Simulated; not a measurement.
Theory: DFT PBE, scalar-relativistic, plane waves, PAW. Several structures of CdGa2O3 were relaxed, and the powder pattern of one of them was computed from 10° to 70° in 2θ (λ = 1.5406 Å; lines under 1 % are left out).

Cu Kα1 powder pattern (kinematic, no thermal factors).
| 2θ (°) | relative intensity |
| --- | --- |
| 10.26 | 14 |
| 20.59 | 4 |
| 31.11 | 32 |
| 31.12 | 64 |
| 32.85 | 4 |
| 37.61 | 4 |
| 44.58 | 100 |
| 44.59 | 50 |
| 45.88 | 1 |
| 49.59 | 1 |
| 55.37 | 26 |
| 64.86 | 7 |
| 64.90 | 15 |

Task: Which structure gives it?
A.

```cif
data_structure
_symmetry_space_group_name_H-M 'Cmmm'
_symmetry_Int_Tables_number 65
_cell_length_a 5.3087
_cell_length_b 9.4059
_cell_length_c 3.4256
_cell_angle_alpha 90.000
_cell_angle_beta 90.000
_cell_angle_gamma 90.000
_cell_volume 171.05
loop_
_atom_site_label
_atom_site_type_symbol
_atom_site_symmetry_multiplicity
_atom_site_Wyckoff_symbol
_atom_site_fract_x
_atom_site_fract_y
_atom_site_fract_z
_atom_site_occupancy
Cd1 Cd 2 b 0.50000 0.00000 0.00000 1
Ga1 Ga 4 f 0.25000 0.25000 0.50000 1
O1 O 4 i 0.50000 0.22049 0.00000 1
O2 O 2 d 0.00000 0.00000 0.50000 1
```

B.

```cif
data_structure
_symmetry_space_group_name_H-M 'R-3m:H'
_symmetry_Int_Tables_number 166
_cell_length_a 5.9702
_cell_length_b 5.9702
_cell_length_c 8.2497
_cell_angle_alpha 90.000
_cell_angle_beta 90.000
_cell_angle_gamma 120.000
_cell_volume 254.65
loop_
_atom_site_label
_atom_site_type_symbol
_atom_site_symmetry_multiplicity
_atom_site_Wyckoff_symbol
_atom_site_fract_x
_atom_site_fract_y
_atom_site_fract_z
_atom_site_occupancy
Cd1 Cd 3 b 0.33333 0.66667 0.16667 1
Ga1 Ga 6 c 0.33333 0.66667 0.48727 1
O1 O 9 e 0.50000 0.50000 0.00000 1
```

C.

```cif
data_structure
_symmetry_space_group_name_H-M 'P4/mmm'
_symmetry_Int_Tables_number 123
_cell_length_a 2.8713
_cell_length_b 2.8713
_cell_length_c 8.6187
_cell_angle_alpha 90.000
_cell_angle_beta 90.000
_cell_angle_gamma 90.000
_cell_volume 71.06
loop_
_atom_site_label
_atom_site_type_symbol
_atom_site_symmetry_multiplicity
_atom_site_Wyckoff_symbol
_atom_site_fract_x
_atom_site_fract_y
_atom_site_fract_z
_atom_site_occupancy
Cd1 Cd 1 a 0.00000 0.00000 0.00000 1
Ga1 Ga 2 g 0.00000 0.00000 0.33540 1
O1 O 2 h 0.50000 0.50000 0.17503 1
O2 O 1 d 0.50000 0.50000 0.50000 1
```

Result: C. Its strongest line, at 2θ = 44.58°, has d = λ/(2 sin θ) = 2.031 Å and is the (1 0 3) reflection of the conventional P4/mmm cell with a = 2.871 Å, c = 8.619 Å. The others have their strongest lines at 32.3° (A); 29.9° (B).

The cells needn't be stable.
